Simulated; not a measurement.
Method: DFT PBE, scalar-relativistic, plane waves, PAW. All cells share a 420 eV cutoff and Γ-centred k meshes spaced about 0.3 Å⁻¹ or finer (0.25 for metals, 2π included). No spin polarisation.

All energies are static (0 K, no zero-point motion).

Two forms of ZrMo2C3 were relaxed alike.

1.

```
Zr Mo C
1.0
     4.99992   -2.24126    0.00000
     4.99992    2.24126    0.00000
    -1.00622    0.00000    3.01311
Zr Mo C
1 2 3
Direct
  0.00000 0.00000 0.00000
  0.33742 0.33742 0.28077
  0.66258 0.66258 0.71923
  0.17452 0.17452 0.66933
  0.50000 0.50000 0.00000
  0.82548 0.82548 0.33067
```

2.

```
Zr Mo C
1.0
    -1.58578    1.58578    6.66618
     1.58578   -1.58578    6.66618
     1.58578    1.58578   -6.66618
Zr Mo C
1 2 3
Cartesian
  0.0000 0.0000 0.0000
  0.0000 0.0000 4.4543
  0.0000 0.0000 8.8781
  0.0000 0.0000 2.2869
  0.0000 0.0000 11.0454
  0.0000 0.0000 6.6662
```

Question: Which placement of the atoms is lower in energy, and by how much?

Answer: Cell 1 is lower, by 43 meV/atom. The two share one framework of sites and differ in which element sits where. Cell 1 has Zr and Mo ordered on rock salt sites, space group C2/m (No. 12), 11.3 Å³/atom and no gap on its mesh; cell 2 has Zr and Mo ordered on rock salt sites, space group I4/mmm (No. 139), 11.2 Å³/atom and no gap. Counting C atoms around Mo and Zr (those within 1.25 times the shortest such distance or 1.15 times the sum of covalent radii), cell 1 and cell 2 both have Zr 6, Mo 6. In cell 1, Zr is surrounded by 6 C at 2.24–2.30 Å, 10 Mo at 3.06–3.25 Å and 2 Zr at 3.18 Å; Mo is surrounded by 2 C at 2.09–2.10 Å, 4 C at 2.25–2.35 Å, 5 Mo at 3.05–3.18 Å and 5 Zr at 3.06–3.25 Å; C on a site of symmetry m is surrounded by 1 Mo at 2.10 Å, 3 Mo at 2.25–2.33 Å and 2 Zr at 2.28–2.30 Å; 1 more site not described. In cell 2, around Zr lie 6 C at 2.24–2.29 Å, 8 Mo at 3.15 Å and 4 Zr at 3.17 Å; Mo is surrounded by 6 C at 2.17–2.24 Å and 4 Zr at 3.15 Å; C on a site of symmetry 4mm is surrounded by 5 Mo at 2.17–2.24 Å and 1 Zr at 2.29 Å; 1 more site not described. Both come from trial cells of a structure search, whose lowest cell (R3m, 11.2 Å³/atom) lies 97 meV/atom below the lower of the two.

Trial moments fell under 0.15 μB along the way in C2/m and I4/mmm; another start might hold them. Cells relaxed within their symmetry can be saddle points.

Wall time of the runs with 6 atoms in the input, where recorded: PBE single point (2 runs), 8.5 to 14 s each; PBE cell relaxation (3 runs), 58 s to 2.1 min each. They ran on one thread of Intel Xeon Gold 6455B (Sapphire Rapids). Launch command: `dft run input.yaml --threads 1 --pin off --max-ram 2560MiB --backend cpu --events-out ev --progress --plain --runs-dir out`. The times give a sense of scale, and aren't a controlled comparison. The hosts were shared, so the times are rough. The program was a development build.
